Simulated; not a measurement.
**Dielectric response of BP (110) films**

Wanted: ε of zincblende BP (110) by finite fields on slabs, and the band edges against the vacuum where run.

Calculated with an electronic-structure code; plane-wave DFT, PBE, built-in PAW, in the first sound run; inputs show where later runs differ.

This is a report of a sequence of runs, with most program output left out.

## (1) Set-up

The cell holds 10 atoms: 5 B and 5 P. Its edges and angles: a = 3.210 Å, b = 4.540 Å, c = 24.421 Å, α = 90.0°, β = 90.0°, γ = 90.0°. It derives from BP (zincblende BP). Vacuum lies along c.

## (2) Relaxing the film, 10 atoms, units 5

The structure is relaxed first, because levels and dipoles at a surface follow the positions of the outer atoms.

Contents of input.yaml:

```yaml
crystal:
  lattice:
    - [3.21026479, 0.0, 0.0]
    - [0.0, 4.54, 0.0]
    - [0.0, 0.0, 24.4205295732]
  atoms:
    - { symbol: B, position: [0.5, 0.5, 0.3685423763] }
    - { symbol: P, position: [0.0, 0.75, 0.3685423763] }
    - { symbol: B, position: [0.0, 0.0, 0.4342711882] }
    - { symbol: P, position: [0.5, 0.25, 0.4342711882] }
    - { symbol: B, position: [0.5, 0.5, 0.5] }
    - { symbol: P, position: [0.0, 0.75, 0.5] }
    - { symbol: B, position: [0.0, 0.0, 0.5657288118] }
    - { symbol: P, position: [0.5, 0.25, 0.5657288118] }
    - { symbol: B, position: [0.5, 0.5, 0.6314576237] }
    - { symbol: P, position: [0.0, 0.75, 0.6314576237] }
kpoints:
  mp_grid: { grid: [8, 6, 1] }
hamiltonian:
  xc: pbe
scf:
  occupations: { method: fixed }
  convergence: { dr2_threshold: 1.0e-09 }
efield:
  axis: 3
  dipole_correction: true
  ramp_position: 0.97
  ramp_width: 0.06
relax:
  f_tol: 0.003
  max_steps: 100
output:
  write_potential: true
  write_density: true
  volumetric_format: npy
```

Run with:

```console
dft run input.yaml --threads 4 --pin off --max-ram 8192MiB --backend cpu --events-out ev --progress --plain --runs-dir out
```

The job ended after 34 s (4 threads of Arm Neoverse V2, shared host; peak memory 0.65 GiB).

The steps of the relaxation:

```
step  energy less that of the first step (eV)  largest force component (eV/Å)
   1                                   0.0000                          2.3523
   2                                  -1.1444                          1.4414
   3                                  -1.2478                          1.3109
   4                                  -1.4762                          0.6906
   5                                  -1.5415                          0.1598
   6                                  -1.5481                          0.0853
   7                                  -1.5485                          0.0041
   8                                  -1.5485                          0.0016
```

Forces are held to the 2 operations that the run works with; a distortion that breaks them can't arise in this run.

The atoms that moved most (Å):

```csv
atom,dx,dy,dz,length
B9,0.000,0.200,-0.335,0.391
B1,0.000,0.200,0.335,0.391
P10,0.000,0.006,0.156,0.156
P2,0.000,0.006,-0.156,0.156
P4,0.000,-0.088,-0.013,0.089
P8,0.000,-0.088,0.013,0.089
B3,0.000,-0.063,-0.019,0.066
B7,0.000,-0.063,0.019,0.066
```

Numbers from this step:

| Item | Value |
| --- | --- |
| gap on the k-mesh | 0.5590 eV |
| dipole along the normal | -1.04e-5 e·Å |
| ionisation energy, upper face | 5.687 eV |
| electron affinity, upper face | 5.128 eV |

Running mean over 1.605 Å of the planar mean; the ramp of the sawtooth is left out. Table of electron's electrostatic potential energy less the highest filled level by z:

| z (Å) | electron's electrostatic potential energy less the highest filled level (eV) |
| --- | --- |
| 3.0 | 5.69 |
| 3.5 | 5.69 |
| 4.0 | 5.69 |
| 4.5 | 5.69 |
| 5.0 | 5.69 |
| 5.5 | 5.68 |
| 6.0 | 5.67 |
| 6.5 | 5.60 |
| 7.0 | 5.33 |
| 7.5 | 4.21 |
| 8.0 | 1.12 |
| 8.5 | -3.11 |
| 9.0 | -5.72 |
| 9.5 | -6.58 |
| 10.0 | -7.40 |
| 10.5 | -7.36 |
| 11.0 | -7.09 |
| 11.5 | -7.03 |
| 12.0 | -7.10 |
| 12.5 | -7.09 |
| 13.0 | -7.02 |
| 13.5 | -7.11 |
| 14.0 | -7.41 |
| 14.5 | -7.32 |
| 15.0 | -6.44 |
| 15.5 | -5.48 |
| 16.0 | -2.48 |
| 16.5 | 1.73 |
| 17.0 | 4.50 |
| 17.5 | 5.41 |
| 18.0 | 5.62 |
| 18.5 | 5.67 |
| 19.0 | 5.68 |
| 19.5 | 5.69 |
| 20.0 | 5.69 |
| 20.5 | 5.69 |
| 21.0 | 5.69 |

The relaxation took 8 steps and lowered the energy by 1.5 eV; the largest force on the free atoms ends at 0.0016 eV/Å.

The gap is 0.56 eV, with the valence edge 5.69 eV and the conduction edge 5.13 eV under the upper vacuum level.

## (3) Single point on the relaxed film, 10 atoms, units 5

The film was relaxed beforehand; a single point on the relaxed positions gives its levels and potential.

input.yaml, the sections that differ from step 2:

```yaml
crystal:
  lattice:
    - [3.21026479, 0.0, 0.0]
    - [0.0, 4.54, 0.0]
    - [0.0, 0.0, 24.4205295732]
  atoms:
    - { symbol: B, position: [0.5, 0.5441219142, 0.3822737384] }
    - { symbol: P, position: [0.0, 0.7513871536, 0.3621731253] }
    - { symbol: B, position: [0.0, -0.0139626052, 0.4334857769] }
    - { symbol: P, position: [0.5, 0.2306860431, 0.4337530369] }
    - { symbol: B, position: [0.5, 0.4879343431, 0.4999999959] }
    - { symbol: P, position: [0.0, 0.7375998886, 0.5000000026] }
    - { symbol: B, position: [0.0, -0.0139624878, 0.5665142244] }
    - { symbol: P, position: [0.5, 0.2306861486, 0.5662469603] }
    - { symbol: B, position: [0.5, 0.5441221904, 0.6177262573] }
    - { symbol: P, position: [0.0, 0.7513874114, 0.6378268819] }
output:
  eigenvalues: true
  write_potential: true
  write_density: true
  volumetric_format: npy
# kpoints, hamiltonian, scf, efield: as in step 2
# relax: removed
```

Elapsed: 6.3 s, on 4 threads; peak memory 0.68 GiB; 24 s of CPU time.

This step gave:

```yaml
dipole_along_the_normal: -2.32e-6 e·Å
```

Running mean over 1.605 Å of the planar mean; the ramp of the sawtooth is left out. The electron's electrostatic potential energy less the highest filled level by z:

```
z (Å)  electron's electrostatic potential energy less the highest filled level (eV)
    3                                                                          5.69
    4                                                                          5.69
    5                                                                          5.69
    6                                                                          5.67
    7                                                                          5.33
    8                                                                          1.12
    9                                                                         -5.72
   10                                                                         -7.40
   11                                                                         -7.09
   12                                                                         -7.10
   13                                                                         -7.02
   14                                                                         -7.41
   15                                                                         -6.44
   16                                                                         -2.48
   17                                                                          4.50
   18                                                                          5.62
   19                                                                          5.68
   20                                                                          5.69
   21                                                                          5.69
```

The gap is 0.56 eV, with the valence edge 5.69 eV and the conduction edge 5.13 eV under the upper vacuum level.

## (4) Atoms held, 10 atoms, units 5, field 0.05 V/Å

A sawtooth potential applies the field, turning back in the middle of the vacuum. With the dipole correction the typed value is the field outside the slab. The induced dipole is small, so the SCF threshold is tight.

Changes to input.yaml since step 3:

```diff
@@ -22,3 +22,3 @@
   occupations: { method: fixed }
-  convergence: { dr2_threshold: 1.0e-09 }
+  convergence: { dr2_threshold: 1.0e-10 }
 efield:
@@ -28,4 +28,4 @@
   ramp_width: 0.06
+  amplitude: 0.05
 output:
-  eigenvalues: true
   write_potential: true
```

Run time: 7.1 s. Hardware: 4 threads; peak memory 0.67 GiB; 27 s of CPU time.

This step gave:

* gap on the k-mesh: 0.5573 eV
* dipole along the normal: 0.03370 e·Å

The dipole is 0.0337 e·Å, and the gap on the mesh 0.557 eV.

## (5) Single point, 10 atoms, units 5, field -0.05 V/Å

Changes to input.yaml since step 4:

```diff
@@ -28,3 +28,3 @@
   ramp_width: 0.06
-  amplitude: 0.05
+  amplitude: -0.05
 output:
```

Wall time 7.1 s (4 threads); peak memory 0.67 GiB; 27 s of CPU time.

The dipole is -0.0337 e·Å, and the gap on the mesh 0.557 eV.

## (6) Response with the atoms held, 10 atoms, units 5

This step: plane-wave DFT, PBE, built-in PAW; response to a field along the normal, atoms held.

The two fields give this film's response with the atoms held: the electronic part.

This step gave:

* equivalent conductor thickness p/(ε₀AE): 8.369 Å
* distance between the outer atoms: 6.732 Å
* thickness: 8.026 Å

Local field over the applied field, running mean. From the potentials at -0.05 and 0.05 V/Å; running mean over 1.605 Å, taken twice. Local field over applied field against z:

z (Å), local field over applied field and a bar:
```
      4.0      0.999 ##############################
      4.5      0.998 ##############################
      5.0      0.994 ##############################
      5.5      0.984 ##############################
      6.0      0.957 #############################
      6.5      0.897 ###########################
      7.0      0.784 #######################
      7.5      0.621 ##################
      8.0      0.432 ############
      8.5      0.262 ######
      9.0      0.144 ##
      9.5      0.086 
     10.0      0.072 
     10.5      0.076 
     11.0      0.082 
     11.5      0.084 
     12.0      0.084 
     12.5      0.084 
     13.0      0.084 
     13.5      0.081 
     14.0      0.075 
     14.5      0.073 
     15.0      0.092 #
     15.5      0.159 ###
     16.0      0.285 #######
     16.5      0.462 #############
     17.0      0.649 ###################
     17.5      0.807 ########################
     18.0      0.910 ###########################
     18.5      0.963 #############################
     19.0      0.987 ##############################
     19.5      0.995 ##############################
     20.0      0.998 ##############################
```

The induced electron density oscillates, so the rows of the table below give means over windows of 1.63 Å about each position, cut where the curve ends. Its maxima inside the range that stand out by 2 % of the span (Å: e/Å³ per V/Å): 7.9: 0.00324, 11.0: 6.0e-4, 12.6: 6.4e-4, 14.2: 7.9e-4. Its minima: 10.2: -7.9e-4, 11.8: -6.4e-4, 13.4: -6.0e-4, 16.6: -0.00324.

Electrons, planar mean, per unit field. Table of induced electron density by z; means over each step:

```csv
z (Å),induced electron density (e/Å³ per V/Å)
4.75,2.5e-5
6.38,6.5e-4
8.01,0.00228
9.64,6.4e-5
11.27,-6.3e-6
12.90,-6.5e-6
14.53,7.9e-5
16.16,-0.00207
17.79,-9.8e-4
19.42,-4.4e-5
```

By hand: between -0.05 and 0.05 V/Å the dipole changes by 0.06741 e·Å, a slope of 0.6741 e·Å²/V. A perfect conductor of thickness t has p = ε₀AEt, so t = 180.95 × 0.6741 / 14.575 = 8.37 Å (e/ε₀ = 180.95 V·Å, A in Å²).

The induced dipole is that of a conductor 8.37 Å thick.

## (7) Relaxing in the field, 10 atoms, field 0.05 V/Å

This step: plane-wave DFT, PBE, built-in PAW.

Now the atoms may follow the field. A weak field makes forces of meV/Å to tens of meV/Å, so the force tolerance is set well below the usual one.

Changes to input.yaml since step 5:

```diff
@@ -28,3 +28,6 @@
   ramp_width: 0.06
-  amplitude: -0.05
+  amplitude: 0.05
+relax:
+  f_tol: 0.0006
+  max_steps: 70
 output:
```

Run time: 20 s. Hardware: 4 threads; peak memory 0.64 GiB; 78 s of CPU time.

Hardly anything moved in the relaxation; the energy changed by under 0.2 meV an atom.

Numbers from this step:

```
dipole along the normal : 0.03384 e·Å
```

The relaxation took 5 steps and lowered the energy by 3.7e-6 eV; the largest force on the free atoms ends at 8.6e-5 eV/Å.

The dipole is 0.0338 e·Å, and the gap on the mesh 0.557 eV.

## (8) Field on, atoms free, 10 atoms, field -0.05 V/Å

The opposite sign, again from the field-free geometry; the difference of the two cancels what relaxes without a field.

Changes to input.yaml since step 7:

```diff
@@ -28,3 +28,3 @@
   ramp_width: 0.06
-  amplitude: 0.05
+  amplitude: -0.05
 relax:
```

Run time: 20 s. Hardware: 4 threads; peak memory 0.63 GiB; 78 s of CPU time.

Hardly anything moved in the relaxation; the energy changed by under 0.2 meV an atom.

The relaxation took 5 steps and lowered the energy by 3.7e-6 eV; the largest force on the free atoms ends at 8.8e-5 eV/Å.

The dipole is -0.0338 e·Å, and the gap on the mesh 0.557 eV.

## (9) Response with the atoms relaxed, 10 atoms, units 5

This step: plane-wave DFT, PBE, built-in PAW; response to a field along the normal, atoms relaxed.

The two relaxed runs give the static response.

Numbers from this step:

* equivalent conductor thickness p/(ε₀AE): 8.404 Å

Local field over the applied field, running mean. From the potentials at -0.05 and 0.05 V/Å; running mean over 1.605 Å, taken twice. Local field over applied field against z:

z (Å), local field over applied field and a bar:
```
      4.0      0.999 ##############################
      4.5      0.998 ##############################
      5.0      0.994 ##############################
      5.5      0.984 ##############################
      6.0      0.956 #############################
      6.5      0.893 ###########################
      7.0      0.773 #######################
      7.5      0.608 ##################
      8.0      0.430 ############
      8.5      0.282 ########
      9.0      0.177 ####
      9.5      0.102 ##
     10.0      0.058 
     10.5      0.043 
     11.0      0.056 
     11.5      0.079 #
     12.0      0.093 ##
     12.5      0.092 ##
     13.0      0.075 #
     13.5      0.052 
     14.0      0.043 
     14.5      0.063 #
     15.0      0.112 ##
     15.5      0.191 #####
     16.0      0.302 ########
     16.5      0.458 #############
     17.0      0.636 ###################
     17.5      0.796 ########################
     18.0      0.906 ###########################
     18.5      0.962 #############################
     19.0      0.986 ##############################
     19.5      0.995 ##############################
     20.0      0.998 ##############################
```

The induced dipole is that of a conductor 8.40 Å thick.

## (10) Relaxing the film, 16 atoms, units 8

This step: plane-wave DFT, PBE, built-in PAW.

System of this step: BP (110), 8 units. The cell holds 16 atoms: 8 B and 8 P. Its edges and angles: a = 3.210 Å, b = 4.540 Å, c = 29.236 Å, α = 90.0°, β = 90.0°, γ = 90.0°. It derives from BP (zincblende BP). Vacuum lies along c.

The next thickness, treated alike, so that differences show the interior and the faces cancel.

Contents of input.yaml:

```yaml
crystal:
  lattice:
    - [3.21026479, 0.0, 0.0]
    - [0.0, 4.54, 0.0]
    - [0.0, 0.0, 29.2359267531]
  atoms:
    - { symbol: B, position: [0.5, 0.5, 0.307840421] }
    - { symbol: P, position: [0.0, 0.75, 0.307840421] }
    - { symbol: B, position: [0.0, 0.0, 0.3627431579] }
    - { symbol: P, position: [0.5, 0.25, 0.3627431579] }
    - { symbol: B, position: [0.5, 0.5, 0.4176458947] }
    - { symbol: P, position: [0.0, 0.75, 0.4176458947] }
    - { symbol: B, position: [0.0, 0.0, 0.4725486316] }
    - { symbol: P, position: [0.5, 0.25, 0.4725486316] }
    - { symbol: B, position: [0.5, 0.5, 0.5274513684] }
    - { symbol: P, position: [0.0, 0.75, 0.5274513684] }
    - { symbol: B, position: [0.0, 0.0, 0.5823541053] }
    - { symbol: P, position: [0.5, 0.25, 0.5823541053] }
    - { symbol: B, position: [0.5, 0.5, 0.6372568421] }
    - { symbol: P, position: [0.0, 0.75, 0.6372568421] }
    - { symbol: B, position: [0.0, 0.0, 0.692159579] }
    - { symbol: P, position: [0.5, 0.25, 0.692159579] }
kpoints:
  mp_grid: { grid: [8, 6, 1] }
hamiltonian:
  xc: pbe
scf:
  occupations: { method: fixed }
  convergence: { dr2_threshold: 1.0e-09 }
efield:
  axis: 3
  dipole_correction: true
  ramp_position: 0.97
  ramp_width: 0.06
relax:
  f_tol: 0.003
  max_steps: 100
output:
  write_potential: true
  write_density: true
  volumetric_format: npy
```

Elapsed: 50 s, on 4 threads; peak memory 0.87 GiB.

The steps of the relaxation:

```
step  energy less that of the first step (eV)  largest force component (eV/Å)
   1                                   0.0000                          2.4171
   2                                  -1.1123                          1.4779
   3                                  -1.5086                          0.3923
   4                                  -1.5352                          0.0827
   5                                  -1.5374                          0.0169
   6                                  -1.5374                          0.0010
```

Forces are held to the 2 operations that the run works with; a distortion that breaks them can't arise in this run.

The atoms that moved most (Å):

```csv
atom,dx,dy,dz,length
B15,0.000,0.222,-0.335,0.402
B1,0.000,0.222,0.335,0.402
P16,0.000,0.028,0.152,0.154
P2,0.000,0.028,-0.152,0.154
P4,0.000,-0.062,-0.013,0.064
P14,0.000,-0.062,0.013,0.064
P8,0.000,-0.042,0.000,0.042
P10,0.000,-0.042,0.000,0.042
```

The relaxation took 6 steps and lowered the energy by 1.5 eV; the largest force on the free atoms ends at 9.6e-4 eV/Å.

The gap is 0.41 eV, with the valence edge 5.52 eV and the conduction edge 5.11 eV under the upper vacuum level.

## (11) The relaxed film, single point, 16 atoms, units 8

Contents of input.yaml:

```yaml
crystal:
  lattice:
    - [3.21026479, 0.0, 0.0]
    - [0.0, 4.54, 0.0]
    - [0.0, 0.0, 29.2359267531]
  atoms:
    - { symbol: B, position: [0.5, 0.5488192836, 0.319296888] }
    - { symbol: P, position: [0.0, 0.7561433652, 0.3026502876] }
    - { symbol: B, position: [0.0, -0.0076267309, 0.3620289569] }
    - { symbol: P, position: [0.5, 0.2362643944, 0.3622847814] }
    - { symbol: B, position: [0.5, 0.4925969668, 0.4177782645] }
    - { symbol: P, position: [0.0, 0.7420426248, 0.4171227036] }
    - { symbol: B, position: [0.0, -0.0090835613, 0.4724128102] }
    - { symbol: P, position: [0.5, 0.240843018, 0.4725467108] }
    - { symbol: B, position: [0.5, 0.490916481, 0.527587188] }
    - { symbol: P, position: [0.0, 0.7408430533, 0.5274532939] }
    - { symbol: B, position: [0.0, -0.007402944, 0.5822217326] }
    - { symbol: P, position: [0.5, 0.2420427208, 0.5828772997] }
    - { symbol: B, position: [0.5, 0.4923734692, 0.637971043] }
    - { symbol: P, position: [0.0, 0.7362645863, 0.637715217] }
    - { symbol: B, position: [0.0, 0.0488195907, 0.6807031076] }
    - { symbol: P, position: [0.5, 0.2561436821, 0.6973497153] }
kpoints:
  mp_grid: { grid: [8, 6, 1] }
hamiltonian:
  xc: pbe
scf:
  occupations: { method: fixed }
  convergence: { dr2_threshold: 1.0e-09 }
efield:
  axis: 3
  dipole_correction: true
  ramp_position: 0.97
  ramp_width: 0.06
output:
  eigenvalues: true
  write_potential: true
  write_density: true
  volumetric_format: npy
  elf: true
```

Run time: 14 s. Hardware: 4 threads; peak memory 0.95 GiB; 53 s of CPU time.

The gap is 0.41 eV, with the valence edge 5.52 eV and the conduction edge 5.11 eV under the upper vacuum level.

## (12) Single point, 16 atoms, units 8, field 0.05 V/Å

Changes to input.yaml since step 11:

```diff
@@ -28,3 +28,3 @@
   occupations: { method: fixed }
-  convergence: { dr2_threshold: 1.0e-09 }
+  convergence: { dr2_threshold: 1.0e-10 }
 efield:
@@ -34,4 +34,4 @@
   ramp_width: 0.06
+  amplitude: 0.05
 output:
-  eigenvalues: true
   write_potential: true
@@ -39,2 +39 @@
   volumetric_format: npy
-  elf: true
```

Elapsed: 15 s, on 4 threads; peak memory 0.94 GiB.

The dipole is 0.0512 e·Å, and the gap on the mesh 0.389 eV.

## (13) Atoms held, 16 atoms, units 8, field -0.05 V/Å

Changes to input.yaml since step 12:

```diff
@@ -34,3 +34,3 @@
   ramp_width: 0.06
-  amplitude: 0.05
+  amplitude: -0.05
 output:
```

Run time: 15 s. Hardware: 4 threads; peak memory 0.94 GiB; 60 s of CPU time.

The dipole is -0.0512 e·Å, and the gap on the mesh 0.389 eV.

(Part 1 of 3 ends here.)

[Logs are printed without paths, hosts, clocks, repeated set-up lines and the standing remarks that a program may print on its own settings, such as how far it seeks lower states.]

[Hosts, paths, dates, database ids (printed as entryN), source tags and the programs' standing remarks are cut or masked in the printed files.]

[Maps of the electrostatic potential energy from the program leave out the sawtooth potential of an applied field or a dipole correction, so their vacuum need not be flat; planar profiles and work functions include it.]
